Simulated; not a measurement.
The calculation used an electronic-structure code, DFT PBE, scalar-relativistic, plane waves, PAW. All cells share a 420 eV cutoff and Γ-centred k meshes spaced about 0.3 Å⁻¹ or finer (0.25 for metals, 2π included). No spin polarisation.

Temperature and zero-point effects are left out.

Two forms of Ga2As3 were relaxed alike.

A.

```
Ga As
1.0
     4.03076    0.00000    0.00000
    -2.01538    3.49074    0.00000
     0.00000    0.00000   16.61260
Ga As
4 6
Cartesian
  0.0000 0.0000 7.4392
  0.0000 2.3272 10.7697
  0.0000 2.3272 0.7787
  2.0154 1.1636 4.1052
  2.0154 1.1636 6.6059
  0.0000 0.0000 9.9410
  0.0000 2.3272 13.2741
  0.0000 0.0000 16.4497
  0.0000 2.3272 3.2741
  2.0154 1.1636 14.4291
```

B.

```
Ga As
1.0
     4.08672    0.00000    0.00000
    -2.04336    3.53921    0.00000
     0.00000    0.00000   16.68285
Ga As
4 6
Direct
  0.66667 0.33333 0.82058
  0.00000 0.00000 0.62084
  0.33333 0.66667 0.17942
  0.00000 0.00000 0.37916
  0.00000 0.00000 0.77368
  0.66667 0.33333 0.97450
  0.00000 0.00000 0.22632
  0.33333 0.66667 0.02550
  0.66667 0.33333 0.42925
  0.33333 0.66667 0.57075
```

Question: Which arrangement of the elements on these sites is preferred, and by what margin?

Answer: A is lower, by 119 meV/atom. The two share one framework of sites and differ in which element sits where. A has space group P3m1 (No. 156), 23.4 Å³/atom and a gap of 0.20 eV on its mesh; B has space group P-3m1 (No. 164), 24.1 Å³/atom and no gap. Counting As atoms around Ga (those within 1.25 times the shortest such distance or 1.15 times the sum of covalent radii, 1.27 where that leaves under three), A and B both have Ga 4. A and B both hold As–As nets. In A, Ga on its first site has 4 As at 2.47–2.50 Å; Ga on its second site has 4 As at 2.47–2.50 Å; As on its first site has 4 Ga at 2.47–2.50 Å; 7 more sites not described. In B, Ga on its first site has 4 As at 2.49–2.57 Å; Ga on its second site has 4 As at 2.50–2.55 Å; As on its first site is surrounded by 4 Ga at 2.49–2.55 Å; 2 more sites not described. Both come from trial cells of a structure search.

No dispersion correction is applied, so the spacing and binding between layers, chains or molecules are poorly described (P3m1, P-3m1), and this can change margins and order among such cells. Kohn–Sham gaps at this level usually fall short of measured ones. Small gaps are read on the mesh alone, and bands can cross between its points. With atoms moved at random, A came back. B had no clear such test and can be a saddle point.

Wall times, where recorded: PBE cell relaxation (2 runs, 10 atoms), 3.1 to 5.2 min each on one thread; PBE phonon run, 34 min on 3 threads. They ran on Intel Xeon 6975P-C (Granite Rapids). Launch command of the longest: `dft run input.yaml --threads 3 --pin off --max-ram 7680MiB --backend cpu --events-out ev --progress --plain --runs-dir out`. Each time covers all that its run computed. The hosts were shared, so the times are rough. The program was a development build.
